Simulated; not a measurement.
What moves the gap on the k mesh of AgCl?

```
CELL_PARAMETERS angstrom
0.00000 2.80520 2.80520
2.80520 0.00000 2.80520
2.80520 2.80520 0.00000
ATOMIC_POSITIONS crystal
Ag 0.00000 0.00000 0.00000
Cl 0.50000 0.50000 0.50000
```

Atom numbers follow the list: Ag1, Cl2.

The conventional cell has a = 5.610 Å, b = 5.610 Å, c = 5.610 Å, α = 90.00°, β = 90.00°, γ = 90.00°. Around Ag (atom 1) lie 6 Cl at 2.81 Å. Cl (atom 2) is surrounded by 6 Ag at 2.81 Å.

The cell was built from the rocksalt type and relaxed in the same program, and has space group Fm-3m; it needn't be a known or the stable phase.

Level of theory: DFT, PBE, all-electron LAPW, scalar-relativistic.

The runs use a Γ-centred 12×12×12 k mesh, Fermi–Dirac smearing of 0.08 eV, basis error target 0.5 meV/atom, no spin polarisation.

Semilocal functionals give too small gaps.

In this reference run the gap on the k mesh is 0.92 eV. Each change below is made alone, on the same k mesh, with fractional coordinates held unless an atom is moved; x, y and z are the Cartesian axes.

Task: One change shifts the gap on the k mesh by -0.18 eV. Which?
A. volume scaled by 1.06
B. z strained by -1.5 % at fixed volume
C. functional lda
D. functional pbesol
E. atom 1 (Ag) moved by (0.0354, 0.0354, 0.0000) Å
F. functional r2scan

Result: D. The others give: atom 1 (Ag) moved by (0.0354, 0.0354, 0.0000) Å, 0.00 eV; z strained by -1.5 % at fixed volume, -0.06 eV; volume scaled by 1.06, +0.03 eV; functional r2scan, +0.56 eV; functional lda, -0.30 eV.

Timing: 7 timed runs behind this (inputs of 2 atoms) needed 11 to 29 s of wall time each (median 15 s), on one thread of Arm Neoverse V1 (where recorded). Some hosts were shared, and the program was a development build.
